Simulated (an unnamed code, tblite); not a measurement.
## A script for CdO (GFN1-xTB)

These are simulated results from tblite 0.8.0, not measurements. The cell was built from a prototype and was relaxed with r2SCAN in plane waves (unnamed code). Not every such cell is a known phase. All runs are without spin polarisation.

It is hexagonal, P6_3mc (No. 186); conventional cell a = 3.609 Å, c = 11.573 Å, 16.32 Å³ an atom. Cd has 4 O at 2.20–2.21 Å; Cd has 4 O at 2.19–2.20 Å; O has 4 Cd at 2.19–2.21 Å; O has 4 Cd at 2.20 Å.

tblite solves periodic systems at the zone centre alone, so the script builds a cluster of 3×3×1 conventional cells (72 atoms), which folds in a coarse mesh of k points.

The script, run.py:

```python
import json
from ase import Atoms
from ase.build import make_supercell
from ase.units import Bohr, GPa, Hartree
from tblite.interface import Calculator

atoms = Atoms(['Cd', 'Cd', 'Cd', 'Cd', 'O', 'O', 'O', 'O'],
              cell=[[3.60935297, 0.0, 0.0], [-1.80467648, 3.12579136, 0.0], [0.0, 0.0, 11.5728046]],
              scaled_positions=[[0.0, 0.0, -0.001644537], [0.333333333, 0.666666667, 0.248625312], [0.0, 0.0, 0.498355463], [0.666666667, 0.333333333, 0.748625312], [0.0, 0.0, 0.189260492], [0.333333333, 0.666666667, 0.438758733], [0.0, 0.0, 0.689260492], [0.666666667, 0.333333333, 0.938758733]],
              pbc=True)
cluster = make_supercell(atoms, [[3, 0, 0], [0, 3, 0], [0, 0, 1]])
calc = Calculator('GFN1-xTB', cluster.numbers, cluster.positions / Bohr, lattice=cluster.cell[:] / Bohr, periodic=cluster.pbc)
calc.set('temperature', 0.02 / Hartree)
calc.set('max-iter', 150)
res = calc.singlepoint()
levels = res.get('orbital-energies') * Hartree
nv = round(res.get('orbital-occupations').sum() / 2)
cells = len(cluster) // len(atoms)
out = {'energy_per_cell': res.get('energy') * Hartree / cells, 'homo': levels[nv - 1], 'lumo': levels[nv],
       'stress': (-res.get('virial') * Hartree / cluster.get_volume() / GPa).tolist(), 'charges': res.get('charges')[:len(atoms)].tolist(), 'electrons': 2 * nv / cells}
json.dump(out, open('results.json', 'w'))
for key, value in out.items():
    print(key, value)
```

Command: `python run.py`.

Output:

```
------------------------------------------------------------
  cycle        total energy    energy error   density error
------------------------------------------------------------
      1     -125.1337541448  -1.2477772E+02   1.1988330E+00
      2     -14.72295177564   1.1041080E+02   1.4613754E+00
      3     -191.9416433051  -1.7721869E+02   3.2713764E-01
      4     -195.4287859689  -3.4871427E+00   1.6617337E-01
      5     -196.0861634786  -6.5737751E-01   6.1196903E-02
      6     -196.0769256013   9.2378772E-03   6.0895628E-02
      7     -196.1040623667  -2.7136765E-02   5.5991921E-02
      8     -196.0898239089   1.4238458E-02   5.7131849E-02
      9     -196.2218410229  -1.3201711E-01   1.8824861E-02
     10     -196.2330864162  -1.1245393E-02   9.0294493E-03
     11     -196.2347178942  -1.6314780E-03   8.3729093E-03
     12     -196.2365552413  -1.8373472E-03   4.7938694E-03
     13     -196.2369620464  -4.0680507E-04   2.7815301E-03
     14     -196.2371275273  -1.6548094E-04   1.8269687E-03
     15     -196.2372449509  -1.1742354E-04   9.4786468E-04
     16     -196.2372738482  -2.8897298E-05   5.1154888E-04
     17     -196.2372775654  -3.7172085E-06   3.8604342E-04
     18     -196.2372824182  -4.8527717E-06   1.1822875E-04
     19     -196.2372826408  -2.2258942E-07   9.3316910E-05
     20     -196.2372827831  -1.4236784E-07   7.3784211E-05
     21     -196.2372829683  -1.8513410E-07   4.1453378E-05
     22     -196.2372829859  -1.7645135E-08   4.1723375E-05
     23     -196.2372830256  -3.9724284E-08   2.3439175E-05
     24     -196.2372830376  -1.1950505E-08   1.2641993E-05
------------------------------------------------------------

energy_per_cell -593.3209401231609
homo -18.618749173055683
lumo -18.608019745793793
stress [[9.19691140365088, -0.0009502583392887864, -1.8418733401570329e-06], [-0.0009502583392888574, 9.195814373098688, -1.5085496769419983e-05], [-1.841873340139319e-06, -1.508549676942998e-05, 8.346631316568722]]
charges [0.25243197704035336, 0.252245649248383, 0.25234334468125563, 0.25211749791363347, -0.25247480284074797, -0.2520991147395739, -0.25241270620147827, -0.2521313728128083]
electrons 32.0
```

The cycle table is in hartree for the whole cluster, and the lines after it are in eV (the energy for one cell). The printed stress is in GPa and positive in compression, and the pressure is its mean diagonal.

GFN1-xTB gives a level spacing of 0.01 eV, too small to call a gap. On the same cell, plane-wave PBE (unnamed code, 12×12×2 k points and the special points) gives no gap at the points read and r2SCAN a gap of 0.10 eV; on shared hosts these took about 73 and 150 core-seconds on the 8-atom cell. Semilocal gaps usually lie below measured ones.

The same script was run on cells scaled at fixed shape and fractional coordinates:

```tsv
volume (Å³/atom)	energy (meV/atom)	pressure (GPa, positive in compression)	gap (eV)
14.36	166.4	19.31	0.02
15.34	67.5	13.38	0.01
16.32	0.0	8.91	0.01
17.30	-43.5	5.48	0.01
18.28	-68.4	2.77	0.01
```

The minimum lies beyond the largest of these volumes.

xTB was fitted mostly to molecules, and a small cluster samples few k points, so gaps, pressures and kinks along a curve can be far from a solid's.

Spin-orbit coupling is left out.
